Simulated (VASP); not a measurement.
# VASP 6.6.1 run: AlAs

INCAR

```
LWAVE = .FALSE.
ENCUT = 520
SIGMA = 0.02
EDIFF = 1E-7
NBANDS = 8
NSW = 0
PREC = Medium
GGA = PE
LREAL = .FALSE.
LCHARG = .FALSE.
NELM = 87
ISIF = 2
IBRION = -1
LASPH = .TRUE.
ISMEAR = -1
```

KPOINTS

```
KPOINTS created by Atomic Simulation Environment
0
Gamma
4 4 4
0 0 0
```

POSCAR

```
Al As
 1.0000000000000000
     0.0283892464000000    2.8389246378999999    2.8389246378999999
     2.8389246378999999    0.0283892464000000    2.8389246378999999
     2.8389246378999999    2.8389246378999999    0.0283892464000000
 Al  As
   1   1
Cartesian
  0.0041395093027424  0.0041395093027424  0.0041395093027424
  1.4224201212472576  1.4224201212472576  1.4224201212472574
```

The recommended PBE PAW datasets give the neutral cell 8 valence electrons.

Command

```
mpirun -np 1 vasp_std
```

OSZICAR

```
N       E                     dE             d eps       ncg     rms          rms(c)
DAV:   1     0.145962789621E+02    0.14596E+02   -0.30416E+03   208   0.753E+02
DAV:   2    -0.892313277435E+01   -0.23519E+02   -0.22332E+02   280   0.854E+01
DAV:   3    -0.949654240102E+01   -0.57341E+00   -0.57341E+00   264   0.189E+01
DAV:   4    -0.949890346814E+01   -0.23611E-02   -0.23611E-02   272   0.144E+00
DAV:   5    -0.949892594444E+01   -0.22476E-04   -0.22476E-04   248   0.123E-01    0.331E+00
DAV:   6    -0.928681415332E+01    0.21211E+00   -0.43048E-01   208   0.303E+00    0.193E+00
DAV:   7    -0.924836172852E+01    0.38452E-01   -0.20579E-01   248   0.226E+00    0.710E-01
DAV:   8    -0.924934655791E+01   -0.98483E-03   -0.12098E-02   208   0.684E-01    0.112E-01
DAV:   9    -0.924954835125E+01   -0.20179E-03   -0.36454E-04   288   0.150E-01    0.692E-02
DAV:  10    -0.924970620768E+01   -0.15786E-03   -0.22832E-04   208   0.106E-01    0.101E-02
DAV:  11    -0.924970882720E+01   -0.26195E-05   -0.30711E-05   264   0.286E-02    0.541E-03
DAV:  12    -0.924970911520E+01   -0.28800E-06   -0.21638E-06   216   0.107E-02    0.150E-03
DAV:  13    -0.924970919525E+01   -0.80051E-07   -0.47297E-07   256   0.374E-03
   1 F= -.92497092E+01 E0= -.92497092E+01  d E =-.260557E-10
```

From OUTCAR

```
k-points           NKPTS =     13   k-points in BZ     NKDIM =     13   number of bands    NBANDS=      8

   NELECT =       8.0000    total number of electrons

   dimension x,y,z NGX =    24 NGY =   24 NGZ =   24
   dimension x,y,z NGXF=    28 NGYF=   28 NGZF=   28

  energy-cutoff  :      520.00
  volume of cell :       45.07
      direct lattice vectors                 reciprocal lattice vectors
     0.028389246  2.838924638  2.838924638    -0.178787132  0.177016962  0.177016962
     2.838924638  0.028389246  2.838924638     0.177016962 -0.178787132  0.177016962
     2.838924638  2.838924638  0.028389246     0.177016962  0.177016962 -0.178787132

 k-points in reciprocal lattice and weights: KPOINTS created by Atomic Simulation Env
   0.00000000  0.00000000  0.00000000       0.016
   0.25000000  0.00000000 -0.00000000       0.094
   0.50000000  0.00000000 -0.00000000       0.047
   0.25000000  0.25000000  0.00000000       0.094
   0.50000000  0.25000000  0.00000000       0.188
  -0.25000000  0.25000000  0.00000000       0.094
   0.50000000  0.50000000  0.00000000       0.047
   0.25000000  0.25000000  0.25000000       0.031
   ...

 E-fermi :   4.4410

 k-point     1 :       0.0000    0.0000    0.0000
  band No.  band energies     occupation
      1      -7.9177      2.00000
      2       3.8952      2.00000
      3       4.0257      2.00000
      4       4.0257      2.00000
      5       6.0735      0.00000
      6       8.1507      0.00000
      7       8.3093      0.00000
      8       8.3093      0.00000

 k-point     2 :       0.2500    0.0000   -0.0000
  band No.  band energies     occupation
      1      -7.3274      2.00000
      2       0.6004      2.00000
      3       3.4323      2.00000
      4       3.5204      2.00000
      5       6.5687      0.00000
      6       8.8109      0.00000
      7       8.9152      0.00000
      8      10.4936      0.00000

 k-point     3 :       0.5000    0.0000   -0.0000
  band No.  band energies     occupation
      1      -6.4592      2.00000
      2      -1.6229      2.00000
      3       3.0913      2.00000
      4       3.1572      2.00000
      5       6.0855      0.00000
      6       8.5770      0.00000
      7       8.6523      0.00000
      8      11.6998      0.00000

 k-point     4 :       0.2500    0.2500    0.0000
  band No.  band energies     occupation
      1      -7.1309      2.00000
      2       0.7586      2.00000
      3       2.5677      2.00000
      4       2.6778      2.00000
      5       6.5377      0.00000
      6       7.7547      0.00000
      7      10.7746      0.00000
      8      10.8466      0.00000

 k-point     5 :       0.5000    0.2500    0.0000
  band No.  band energies     occupation
      1      -6.2324      2.00000
      2      -1.0857      2.00000
      3       1.2304      2.00000
      4       2.2960      2.00000
      5       6.4605      0.00000
      6       9.2431      0.00000
      7      10.3681      0.00000
      8      10.9051      0.00000

 k-point     6 :      -0.2500    0.2500    0.0000
  band No.  band energies     occupation
      1      -6.5426      2.00000
      2      -0.5890      2.00000
      3       1.0890      2.00000
      4       3.0320      2.00000
      5       7.3144      0.00000
      6       9.6675      0.00000
      7       9.8512      0.00000
      8      10.3221      0.00000

 ...

  Total        1.0023371      1.0023371      1.0023371     -0.1580778     -0.1580778     -0.1580778
  in kB       35.6284022     35.6284022     35.6284022     -5.6189285     -5.6189285     -5.6189285
  external PRESSURE =      35.6284022 kB  Pullay stress =       0.0000000 kB

 POSITION                                       TOTAL-FORCE (eV/Angst)
 -----------------------------------------------------------------------------------
      0.00414      0.00414      0.00414         0.002435      0.002435      0.002435
      1.42242      1.42242      1.42242        -0.002435     -0.002435     -0.002435
 -----------------------------------------------------------------------------------
    total drift:                               -0.000062     -0.000062     -0.000063

  FREE ENERGIE OF THE ION-ELECTRON SYSTEM (eV)
  ---------------------------------------------------
  free  energy   TOTEN  =        -9.2497091952 eV

  energy  without entropy=       -9.2497091952  energy(sigma->0) =       -9.24970920
```

It converged. Results: gap between bands v and c on the k mesh 1.35 eV; least direct gap on the k mesh 2.05 eV; pressure 3.6 GPa. Band v is the last that the valence electrons fill when counted band by band, and c is the next.

These settings aren't sound, so the numbers aren't properties of the crystal.

On sound settings PBE gives a gap of 1.37 eV on its mesh and a pressure of 3.3 GPa for the intended cell.

The run took about 3.9 s on one core of a shared host (Intel Xeon Platinum 8488C) and held 0.11 GiB at most.
